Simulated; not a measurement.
Level of theory: DFT PBE, scalar-relativistic, plane waves, PAW. All cells share a 420 eV cutoff and Γ-centred k meshes spaced at most about 0.3 Å⁻¹ (about 0.25 or finer for metals, 2π included). No spin polarisation.

All energies are static (0 K, no zero-point motion).

Problem. Order these relaxed structures of Ba₂Be by energy, lowest first, with the energy over the lowest of them.
A.

```xyz
3
Lattice="5.7730 0.0000 0.0000 -2.8865 4.9996 0.0000 0.0000 0.0000 3.5629" Properties=species:S:1:pos:R:3 pbc="T T T"
Ba    0.0000    3.3330    1.7814
Ba    2.8865    1.6665    1.7814
Be    0.0000    0.0000    0.0000
```

B.

```xyz
6
Lattice="0.0000 5.0059 5.0059 5.0059 0.0000 5.0059 5.0059 5.0059 0.0000" Properties=species:S:1:pos:R:3 pbc="T T T"
Ba    1.2515    1.2515    1.2515
Ba    1.2515    3.7544    3.7544
Ba    3.7544    3.7544    1.2515
Ba    3.7544    1.2515    3.7544
Be    5.0059    5.0059    5.0059
Be    7.5088    7.5088    7.5088
```

C.

```xyz
6
Lattice="6.9662 0.0000 0.0000 0.0000 6.9662 0.0000 0.0000 0.0000 6.9662" Properties=species:S:1:pos:R:3 pbc="T T T"
Ba    1.7416    1.7416    5.2247
Ba    5.2247    1.7416    1.7416
Ba    1.7416    5.2247    1.7416
Ba    5.2247    5.2247    5.2247
Be    3.4831    3.4831    3.4831
Be    0.0000    0.0000    0.0000
```

D.

```xyz
6
Lattice="5.3997 0.0000 0.0000 0.0000 5.3997 0.0000 0.0000 0.0000 8.2185" Properties=species:S:1:pos:R:3 pbc="T T T"
Ba    0.0000    0.0000    0.0000
Ba    2.6998    2.6998    0.0000
Ba    0.0000    2.6998    5.0615
Ba    2.6998    0.0000    3.1570
Be    0.0000    2.6998    1.8501
Be    2.6998    0.0000    6.3683
```

Solution. D (0 meV/atom), A (287 meV/atom), C (314 meV/atom), B (706 meV/atom). Forms: D P4/nmm; A P6/mmm; C cuprite type, Pn-3m; B cubic Laves (C15) type, Fd-3m. Counting all near atoms (those within 1.25 times the shortest distance at each site; a plus sign parts nearer from farther groups; a slash parts the counts of unlike sites): D has Ba 1/4+4, Be 5; A has Ba 11, Be 14; C has Ba 2, Be 4; B has Ba 6+6, Be 16. All come from invented guesses. Shaken at random and relaxed again, D came back. The lowest form computed isn't among them: it has space group I4/mcm (No. 140), 40.3 Å³/atom and lies 38 meV/atom below the best shown. Even the lowest of the cells shown lies +0.46 eV/atom against the elements.

The k mesh leaves some 4 meV/atom of noise in the energy of each metallic cell. Cells without such a test can be saddle points. Some structure types and database cells were kept out of the candidates from the start, so a known form may be missing.
